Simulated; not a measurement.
# Si(111) with F: bands and core levels, part 2 of 4

What would XPS and angle-resolved spectra of Si(111) with F look like?

DFT, PBE, plane-wave PAW, scalar-relativistic; PAW set soft_1.

So far, gap on the k-mesh (eV): step 2 (relaxing the atoms) 0.993.

## (3) Layer-resolved bands, DOS and potential

The main run: bands along the zone's path, each state's share in the top and middle regions, the DOS and the planar potential. The cell holds 4 small cells, so the bands are unfolded.

Contents of input.yaml:

```yaml
crystal:
  lattice:
    - [7.6791796437, 0.0, 0.0]
    - [3.8395898218, 6.6503646517, 0.0]
    - [0.0, 0.0, 24.1437769138]
  atoms:
    - { symbol: F, position: [0.0, 0.0, 0.7105983878] }
    - { symbol: F, position: [0.5, 0.0, 0.7105983878] }
    - { symbol: F, position: [0.0, 0.5, 0.7105983878] }
    - { symbol: F, position: [0.5, 0.5, 0.7105983878] }
    - { symbol: Si, position: [0.0, 0.0, 0.6434574274] }
    - { symbol: Si, position: [0.5, 0.0, 0.6434574274] }
    - { symbol: Si, position: [0.0, 0.5, 0.6434574274] }
    - { symbol: Si, position: [0.5, 0.5, 0.6434574274] }
    - { symbol: Si, position: [0.8333333333, 0.3333333333, 0.6116854144] }
    - { symbol: Si, position: [0.3333333333, 0.3333333333, 0.6116854144] }
    - { symbol: Si, position: [0.8333333333, 0.8333333333, 0.6116854144] }
    - { symbol: Si, position: [0.3333333333, 0.8333333333, 0.6116854144] }
    - { symbol: Si, position: [0.8333333333, 0.3333333333, 0.5136646004] }
    - { symbol: Si, position: [0.3333333333, 0.3333333333, 0.5136646004] }
    - { symbol: Si, position: [0.8333333333, 0.8333333333, 0.5136646004] }
    - { symbol: Si, position: [0.3333333333, 0.8333333333, 0.5136646004] }
    - { symbol: Si, position: [0.1666666667, 0.1666666667, 0.4806128536] }
    - { symbol: Si, position: [0.6666666667, 0.1666666667, 0.4806128536] }
    - { symbol: Si, position: [0.1666666667, 0.6666666667, 0.4806128536] }
    - { symbol: Si, position: [0.6666666667, 0.6666666667, 0.4806128536] }
    - { symbol: Si, position: [0.1666666667, 0.1666666667, 0.382862757] }
    - { symbol: Si, position: [0.6666666667, 0.1666666667, 0.382862757] }
    - { symbol: Si, position: [0.1666666667, 0.6666666667, 0.382862757] }
    - { symbol: Si, position: [0.6666666667, 0.6666666667, 0.382862757] }
    - { symbol: Si, position: [0.0, 0.0, 0.350400852] }
    - { symbol: Si, position: [0.5, 0.0, 0.350400852] }
    - { symbol: Si, position: [0.0, 0.5, 0.350400852] }
    - { symbol: Si, position: [0.5, 0.5, 0.350400852] }
    - { symbol: H, position: [0.0, 0.0, 0.289929783] }
    - { symbol: H, position: [0.5, 0.0, 0.289929783] }
    - { symbol: H, position: [0.0, 0.5, 0.289929783] }
    - { symbol: H, position: [0.5, 0.5, 0.289929783] }
kpoints:
  mp_grid: { grid: [3, 3, 1] }
scf:
  occupations: { method: fermi_dirac, width: 0.02 }
  n_extra_bands: 35
hamiltonian:
  xc: pbe
  pseudopotentials: { kind: paw, paw: { folder: soft_1 } }
output:
  forces: true
  write_potential: true
  volumetric_format: []
  dos:
    projected:
      site_lists:
        adsorbate: [0, 1, 2, 3]
        layer_1: [4, 5, 6, 7]
        layer_2: [8, 9, 10, 11]
        layer_3: [12, 13, 14, 15]
        middle: [16, 17, 18, 19]
        other_layers: [20, 21, 22, 23, 24, 25, 26, 27, 28, 29, 30, 31]
    de: 0.05
    e_range: [-30, 12]
    method: { smearing: { sigma: 0.12, scheme: gaussian } }
  eigenstates:
    kpoints:
      - [0.33333333, -0.33333333, 0.0]
      - [0.25, -0.375, 0.0]
      - [0.16666667, -0.41666667, 0.0]
      - [0.08333333, -0.45833333, 0.0]
      - [0.0, 0.5, 0.0]
      - [-0.08333333, 0.45833333, 0.0]
      # [... 29 more points ...]
      - [0.25, 0.5, 0.0]
      - [0.29166667, -0.41666667, 0.0]
    e_range: [-8.0, 6.0]
    unfold:
      supercell_matrix: [[2, 0, 0], [0, 2, 0], [0, 0, 1]]
      layers:
        axis: 3
        edges: [0.124256, 0.425826, 0.425926, 0.575587, 0.575687, 0.87627]
efield:
  axis: 3
  dipole_correction: true
```

Run with:

```console
> dft run input.yaml --threads 4 --pin off --max-ram 11264MiB --backend cpu --events-out ev --progress --plain --runs-dir out
```

Numbers of over 12 decimals in the logs are rounded to 6 here.

Log:

```text
[...]
Crystal: 32 atoms, lattice volume = 1233.007 Å³
Basis set: ecut = 420 eV, 24051 PW (Γ), exchange–correlation on 108×108×324 points (8 copies of the dense FFT grid, shifted against one another)
Bands: 99, of which v1, the nominal top of the filled ones, is band 64 counted from 1 (63 counted from 0)
Symmetry: 24 space group operations
[...]
k-points: 3 of 9 (time reversal used)
[...]
SCF iter   1: F=—  HF=-18564.262987 eV  |F-HF|=—  |Δ(HF+E_count)|=         —  Δρ=4.38e-2  dr2=2.06e1  ethr=3.10e-3  p=-0.000 e·Å  D=-6.87e-8 V/Å  ΔV_dip=0.00 eV  dr2_dipole=1.80e-1  V_vac-E_F(+/−)=6.24/6.24 eV  ⟨swp⟩=9.0  Hψ=1807  notcnv=0  defer=36
[...]
SCF iter  10: F=-18558.644801 eV  HF=-18558.644801 eV  |F-HF|=1.39e-7  |Δ(HF+E_count)|=   1.62e-6  Δρ=2.70e-6  dr2=7.07e-8  ethr=7.81e-11  p=-0.582 e·Å  D=-8.55e-2 V/Å  ΔV_dip=2.06 eV  dr2_dipole=5.71e-10  V_vac-E_F(+/−)=6.11/4.05 eV  ⟨swp⟩=25.0  Hψ=3553  notcnv=0
SCF 1 converged in 10 iterations: F = -18558.644801 eV  dr2 = 7.07e-8
[...]
NSCF: frozen V_eff on 37 k-points
efield: sawtooth ramp at fractional position 0.9503 (kept from the solve that this one continues, or follows in the run), width 0.1000; the density the first Hamiltonian is built on has a dipole p = -0.582 e·Å; the dipole correction subtracts the counter field D = -8.55e-2 V/Å, which shifts the + side's vacuum level by +2.06 eV against the − side's; the planar-averaged density in the ramp window peaks in size at 3.5e-6 e/Å³
[...]
SCF converged after 10 iterations
Free energy (F): -18558.644801 eV
[...]
Internal energy: -18558.644801 eV  (E = F + TS)
E sigma→0 (E₀):  -18558.644801 eV
Fermi energy:    -0.135221 eV
Dipole field:    D = -0.085469 V/Å  (p = -0.582388 e·Å, saw-weighted, corrected)
Work function:   Φ+ = 6.1091 eV   Φ− = 4.0456 eV
[...]
--- Forces (eV/Å), atoms counted from 1 ---
  atom   1  F     -0.00000000     0.00000000    -0.00036663
  atom   2  F     -0.00000000    -0.00000000    -0.00036663
  atom   3  F     -0.00000000     0.00000000    -0.00036663
  atom   4  F     -0.00000000     0.00000000    -0.00036663
  atom   5  Si    -0.00000000    -0.00000000     0.00011343
  atom   6  Si    -0.00000000    -0.00000000     0.00011343
  atom   7  Si    -0.00000000    -0.00000000     0.00011343
  atom   8  Si    -0.00000000    -0.00000000     0.00011343
  atom   9  Si     0.00000000     0.00000000     0.00003634
  atom  10  Si     0.00000000     0.00000000     0.00003634
  atom  11  Si     0.00000000     0.00000000     0.00003634
  atom  12  Si     0.00000000     0.00000000     0.00003634
  atom  13  Si    -0.00000000    -0.00000000     0.00001272
  atom  14  Si    -0.00000000    -0.00000000     0.00001272
  atom  15  Si    -0.00000000    -0.00000000     0.00001272
  atom  16  Si    -0.00000000    -0.00000000     0.00001272
  atom  17  Si     0.00000000     0.00000000     0.00006209
  atom  18  Si     0.00000000     0.00000000     0.00006209
  atom  19  Si     0.00000000     0.00000000     0.00006209
  atom  20  Si     0.00000000     0.00000000     0.00006209
  atom  21  Si    -0.00000000    -0.00000000    -0.07839438
  atom  22  Si    -0.00000000    -0.00000000    -0.07839438
  atom  23  Si    -0.00000000    -0.00000000    -0.07839438
  atom  24  Si    -0.00000000     0.00000000    -0.07839438
  atom  25  Si     0.00000000     0.00000000     0.84919234
  atom  26  Si     0.00000000     0.00000000     0.84919234
  atom  27  Si     0.00000000     0.00000000     0.84919234
  atom  28  Si     0.00000000     0.00000000     0.84919234
  atom  29  H     -0.00000000     0.00000000    -0.77076321
  atom  30  H     -0.00000000     0.00000000    -0.77076321
  atom  31  H     -0.00000000     0.00000000    -0.77076321
  atom  32  H     -0.00000000     0.00000000    -0.77076321
  max |Σ_I F_I| component: 4.29e-4 eV/Å
--- Band table (eV) ---
  k-point 0: bands = [... 60 lower, -1.0906, -1.0906, -0.6277, -0.6277, 0.3654, 0.3654, 0.3654, 0.9555, ... 31 higher]
  k-point 1: bands = [... 60 lower, -2.0719, -1.6301, -1.5707, -1.0189, 0.4971, 1.1212, 1.2444, 1.2489, ... 31 higher]
  k-point 2: bands = [... 60 lower, -2.4068, -1.9833, -1.9833, -1.9833, 1.3752, 1.6341, 1.6341, 1.6341, ... 31 higher]
```

Run time: 7.3 min. Hardware: 4 threads of Intel Xeon at 2.50GHz (Skylake/Cascade Lake), shared host; peak memory 4.6 GiB.

The column dr2 measures how far the density is from self-consistency, as an energy; F and HF (Harris–Foulkes) agree once it is small.

Numbers from this step:

* Fermi energy: -0.1352 eV
* zero of energy: valence-band maximum
* share of occupied states in no projected shell: 0.0114 of the occupied states in the window

A(k,E), total over k along the path and E. Zero: valence-band maximum.

Ten even steps from '_' (0.07 eV⁻¹) to '@' (6.54 eV⁻¹), each cell a mean:
```
::::..::++****++----**==----++**++++==----------::::----::::
____..::::--==++++++**%%@@@@##++--::....__......::--::::____
..::::::::::--====++++++****++==--::--::::::::::::--==::::..
--::::::::::------====--::--==----::::--::......::----::----
::::::::..........::::------------::::::--==--------::::::::
______________________..::::____..::::::::::------::..______
______________________________________..::::::::..__________
________________________....________________________________
____________________::==++==--::..__________________________
________________..--==++++++==--::::....____________________
__________....--====++==--==++==--::::::::::::::..__________
__....::::::--========--::::--======--====----------::....__
----::..::----::--==..______..::--::::::::--------::::::----
....::--==--::----..____________::::::..::::------==--::....
--======--::----..________________::::............::----==--
------::::--::..__________________..::--............::------
--::::::::::..::::::::::::::::..::::....--::..........::::--
::::::::..::--::::::------------::::--::::::------::::::::::
========++++----::::..........::::::--====----------========
......::................................::::................
::::::..::::..........................::::::::....::::::::::
::::::......::::::::::::::::::::::::::::....::::::::::::::::
```
Columns: k along the path (Å⁻¹) from 0 to 2.58; rows upwards: E (eV) from -7.21 to 4.35.

A(k,E), top over k along the path and E. Zero: valence-band maximum.

Ten even steps from '_' (0.02 eV⁻¹) to '@' (2.56 eV⁻¹), each cell a mean:
```
........----====::::====----++==--::....::::........----....
____......::----==++++##@@%%**--......________......::..____
__............::::::::::::::::----::::::..........::::....__
............::::::::............::::--::::......::::::......
................::::----::::----::::::::----------::........
______________________..--::..____........::::--::..________
________________________________________........____________
________________________....________________________________
__________________..--++**++--::..__________________________
________________::======--====--::::::..____________________
____________::--------::....::----::::::::::::::..__________
__........::----::::::......::::--::::----::::::----....____
::::....----::..::::__________..::..__........::::::::::::::
__....--::....::::______________..::..............::::....__
------::....--::__________________..::..____________..------
..........::::______________________::::______________......
........--::............::............::--::..________......
====++==----==++++**##%%%%%%%%##**++++====**##******++++====
@@@@@@@@@@@@%%##**++==------====++**##%%######%%%%%%@@@@@@@@
--::::::::..............................::::::::::::::::::--
........::..............................::..................
::::::..::------------------------------::::::::::::::::::::
```
Columns: k along the path (Å⁻¹) from 0 to 2.58; rows upwards: E (eV) from -7.21 to 4.35.

A(k,E), middle over k along the path and E. Zero: valence-band maximum.

Values in eV⁻¹, 12 rows by 16 columns, each cell a mean:
```
0.26 0.41 1.12 1.38 1.04 0.98 1.02 1.09 1.24 0.90 0.63 0.66 0.66 0.66 0.60 0.29
0.62 0.63 0.70 0.84 1.15 1.52 1.41 1.40 0.88 0.71 0.70 0.42 0.42 0.71 0.92 0.63
0.59 0.58 0.48 0.44 0.42 0.56 0.90 0.82 0.68 0.53 0.55 0.76 0.71 0.83 0.53 0.58
0.06 0.05 0.05 0.05 0.06 0.09 0.18 0.13 0.09 0.30 0.51 0.57 0.64 0.27 0.07 0.06
0.03 0.03 0.04 0.04 0.08 0.35 0.68 0.55 0.28 0.11 0.08 0.08 0.08 0.05 0.03 0.03
0.05 0.07 0.13 0.27 0.60 0.95 1.25 1.17 0.71 0.46 0.39 0.33 0.29 0.12 0.06 0.05
0.68 0.54 0.53 0.82 0.90 1.01 0.48 0.68 1.04 0.95 0.91 0.80 0.75 0.74 0.64 0.69
0.48 0.80 1.04 0.81 0.77 0.17 0.06 0.07 0.43 0.60 0.57 0.80 0.92 1.00 0.73 0.49
0.65 0.58 0.41 0.45 0.35 0.31 0.29 0.29 0.33 0.42 0.37 0.19 0.16 0.26 0.60 0.64
0.35 0.28 0.35 0.47 0.20 0.11 0.11 0.11 0.12 0.37 0.36 0.19 0.15 0.16 0.22 0.34
0.19 0.38 0.44 0.21 0.18 0.16 0.15 0.15 0.17 0.19 0.35 0.38 0.16 0.15 0.16 0.19
0.75 0.43 0.29 0.22 0.18 0.19 0.19 0.19 0.18 0.19 0.28 0.42 0.67 0.69 0.71 0.77
```
Columns: k along the path (Å⁻¹) from 0 to 2.58; rows upwards: E (eV) from -7.21 to 4.35.

A(k,E), bottom over k along the path and E. Zero: valence-band maximum.

Ten even steps from '0' (0.02 eV⁻¹) to '9' (2.33 eV⁻¹), each cell a mean:
```
222356654574445876544443323422
001234555569998632211111233200
122222345666665322322211234221
432222223454334432121100132234
111111001113432233323333331111
000000000000110001122344310000
000000000000000000011111000000
000000000000000000000000000000
000000000012331100000000000000
000000001246665321100000000000
000000124454335433211111000000
001111243443223443444433211000
221012323310001232122223321122
111244233100000022211222343111
344442331000000013211111123443
555444310000000001332222234555
433221111111111111113333333334
000001100000000000100000000000
000011000000000000011000000000
000110122222222222111100000000
121122111111111111122121111111
111110000000000000001122221111
```
Columns: k along the path (Å⁻¹) from 0 to 2.58; rows upwards: E (eV) from -7.21 to 4.35.

Peaks of A(k,E) at the labelled points: for each region the eleven nearest the zero at most, each over 6 % of that point's highest, less those above the energy where the solved bands run out; weight and spread sum the levels within three half widths or 0.3 eV, so near peaks share levels. Peaks of the spectral function, the first 40 of 123 rows:

```
point  weight on  E (eV)  A (1/eV)  weight near the peak  rms spread of levels (eV)
    K      total   -5.53     3.876                     2                      0.066
    K      total   -5.03     2.698                     2                      0.222
    K      total   -4.31     2.856                     2                      0.154
    K      total   -4.03      2.93                     2                      0.154
    K      total   -3.43     4.323                     2                      0.036
    K      total   -2.29     2.921                     2                      0.116
    K      total   -2.11     2.897                     2                      0.116
    K      total    2.01     2.348                     1                          0
    K      total    2.69      3.54                     2                      0.075
    K      total    4.11     2.268                     1                          0
    K        top   -6.85     1.248                 0.563                      0.023
    K        top   -5.55     3.482                 1.859                      0.066
    K        top   -5.03     2.197                 1.738                      0.222
    K        top   -4.33     0.384                 0.132                      0.153
    K        top   -3.47     1.757                 0.801                      0.014
    K        top   -2.09     1.001                 0.588                      0.109
    K        top    2.01     0.656                 0.287                          -
    K        top    2.71     0.693                  0.38                      0.074
    K        top    4.11     0.803                 0.359                          0
    K     middle   -6.77     1.636                  0.92                      0.068
    K     middle   -5.47     0.351                  0.24                      0.227
    K     middle   -5.03      0.34                  0.23                      0.222
    K     middle   -4.33     1.201                 0.584                      0.092
    K     middle   -3.41     1.165                 0.536                      0.032
    K     middle   -2.29     1.307                 0.958                      0.116
    K     middle   -2.11     1.435                 0.958                      0.116
    K     middle    2.01     1.246                 0.551                          0
    K     middle    2.73      1.34                 0.743                      0.074
    K     middle    4.11     0.554                  0.24                          0
    K     bottom   -6.71     1.098                 0.517                      0.021
    K     bottom   -4.01     2.133                 1.283                      0.143
    K     bottom   -3.41     1.529                 0.663                      0.023
    K     bottom   -2.31       0.9                 0.452                      0.085
    K     bottom    2.01     0.444                 0.161                          0
    K     bottom    2.65     1.547                 0.875                      0.074
    K     bottom    4.11     0.909                   0.4                          0
    Γ      total   -4.21     2.309                     1                          0
    Γ      total   -1.75     2.394                     1                          0
    Γ      total   -0.95     4.818                     2                          0
    Γ      total   -0.47     5.088                     2                          0
```

The DOS has structure finer than the step of the table below, so its rows give means over 1 eV, whole bins alone (the curve runs from -26.3 to 4.52 eV). Peaks (eV: height): total -24.4: 34.9, -5.3: 33.8, -1.8: 31.7, 4.3: 45.2; Si 3p -2.9: 25.0, -2.3: 23.2, -1.8: 27.6, 4.3: 23.7; Si 3s -10.7: 8.06, -9.7: 10.6, -9.1: 12.3, -8.4: 7.62; F 2p -7.1: 7.31, -5.2: 26.1; H 1s -6.2: 1.97, -4.1: 4.02, -3.0: 1.45, 4.3: 1.37.

DOS against E, zero at the valence-band maximum; means over each step; values in states/eV/cell:

```csv
E (eV),total,Si 3p,Si 3s,F 2p,H 1s,F 2s
-25,1.36,0.101,0.0610,0.0191,0,1.18
-24,6.64,0.489,0.295,0.0928,0,5.73
-23,0,0,0,0,0,0
-22,0,0,0,0,0,0
-21,0,0,0,0,0,0
-20,0,0,0,0,0,0
-19,0,0,0,0,0,0
-18,0,0,0,0,0,0
-17,0,0,0,0,0,0
-16,0,0,0,0,0,0
-15,0,0,0,0,0,0
-14,0,0,0,0,0,0
-13,0,0,0,0,0,0
-12,0.287,0.0225,0.255,0.00117,0.00414,5.1e-4
-11,4.35,0.833,3.33,0.0475,0.0786,0.0190
-10,7.84,1.91,5.46,0.196,0.155,0.0579
-9,8.31,2.11,5.34,0.484,0.221,0.0935
-8,6.53,1.64,3.27,1.12,0.319,0.129
-7,9.89,3.41,3.31,2.66,0.246,0.151
-6,10.5,4.16,2.60,2.92,0.636,0.0296
-5,18.6,4.37,1.63,12.2,0.226,0.0144
-4,10.9,7.48,1.26,0.757,1.25,3.0e-4
-3,14.7,12.3,0.908,0.759,0.540,0.00165
-2,19.3,17.1,0.803,0.803,0.319,0.00724
-1,6.98,6.41,0.0967,0.235,0.111,0.00308
0,1.85,1.75,0,0.0526,0,0
1,2.23,1.25,0.588,0.0183,0.0288,0.00760
2,12.6,7.10,2.97,0.208,0.217,0.0846
3,19.9,11.7,3.14,0.213,0.566,0.0851
4,24.0,13.5,2.80,0.170,0.612,0.0567
```

This run's widths, added to any smearing of the DOS itself: Gaussian 0.1 eV, Lorentzian 0.05 eV plus 0.08 an eV of depth. Table of intensity by binding energy, zero at the valence-band maximum; values in % of the maximum within 13 eV:

| binding energy (eV) | 21.2 eV | 150 eV | 1253.6 eV | 1486.7 eV | 5414.7 eV |
| --- | --- | --- | --- | --- | --- |
| 0 | 1.59 | 2.53 | 6.37 | 6.54 | 3.08 |
| 2 | 11.7 | 17.0 | 50.1 | 52.4 | 29.4 |
| 4 | 19.3 | 18.5 | 49.0 | 52.6 | 37.9 |
| 6 | 27.1 | 28.0 | 57.6 | 62.5 | 52.0 |
| 8 | 10.3 | 12.6 | 51.3 | 58.1 | 58.2 |
| 10 | 4.49 | 7.88 | 64.7 | 75.0 | 82.6 |
| 12 | - | 1.52 | 12.2 | 14.2 | 15.6 |
| 14 | - | 0.588 | 3.33 | 3.77 | 3.68 |
| 16 | - | 0.485 | 2.58 | 2.89 | 2.53 |
| 18 | - | 0.584 | 3.18 | 3.52 | 2.84 |
| 20 | - | 1.00 | 5.66 | 6.22 | 4.80 |
| 22 | - | 2.79 | 16.1 | 17.7 | 13.3 |
| 24 | - | 15.7 | 91.2 | 100 | 75.1 |
| 26 | - | 5.18 | 30.1 | 33.0 | 24.8 |

[end of part 2 of 4]

[Logs are printed without paths, hosts, clocks, repeated set-up lines and the standing remarks that a program may print on its own settings, such as how far it seeks lower states.]

[Hosts, paths, dates, database ids (printed as entryN), source tags and the programs' standing remarks are cut or masked in the printed files.]

[Maps of the electrostatic potential energy from the program leave out the sawtooth potential of an applied field or a dipole correction, so their vacuum need not be flat; work functions include it.]
